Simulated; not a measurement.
Two states of GdTiGe

```yaml
crystal:
  lattice:
    - [0.09495, 3.98292, 0.01235]
    - [4.15032, 0.09495, -0.03236]
    - [2.18406, 2.01550, -7.84217]
  atoms:
    - { symbol: Gd, position: [0.34447, 0.35654, 0.33338] }
    - { symbol: Gd, position: [0.64281, 0.64348, 0.65545] }
    - { symbol: Ge, position: [0.11523, 0.15000, 0.70460] }
    - { symbol: Ge, position: [0.88079, 0.84332, 0.28718] }
    - { symbol: Ti, position: [0.50053, 0.01935, 0.00045] }
    - { symbol: Ti, position: [0.96810, 0.49684, 0.99602] }
```

Level: PBE, with U_eff = 3.19 eV on Gd f (all-electron-ortho-atomic projectors); 420 eV; 5×5×3 (shifted by 0.5, 0, 0.5 steps) mesh; fermi-dirac occupations (width 0.1 eV); the program, fixed geometry.

State A: Gd1 up, Gd2 up, Ti5 up, Ti6 up (collinear spin). State B: Gd1 up, Gd2 down, Ti5 down, Ti6 down (collinear spin).

**Question.** Compare the two self-consistent states.

**Answer.** State A is lower by 23.6 meV an atom at zero smearing; in free energy at this smearing B lies +19.4 meV an atom from A.

```csv
state,free energy (meV/atom),largest moment in a small sphere (μB),net moment (μB/cell),gap on mesh (eV),pressure (GPa),largest force (eV/Å)
A,0.0,7.10,17.22,metal,2.4,2.64
B,19.4,7.07,2.48,metal,2.5,2.57
```

Origin: a strained cell with displaced atoms, so it need not be a known compound. Caveats: the k mesh is coarse if the cell is a metal; atoms or cell far from equilibrium.

Cost: of two timed runs behind this (inputs of 6 atoms), the shorter took 61 s of wall time and the longer 1.8 min, on one thread (processor not recorded). The program was a development build.
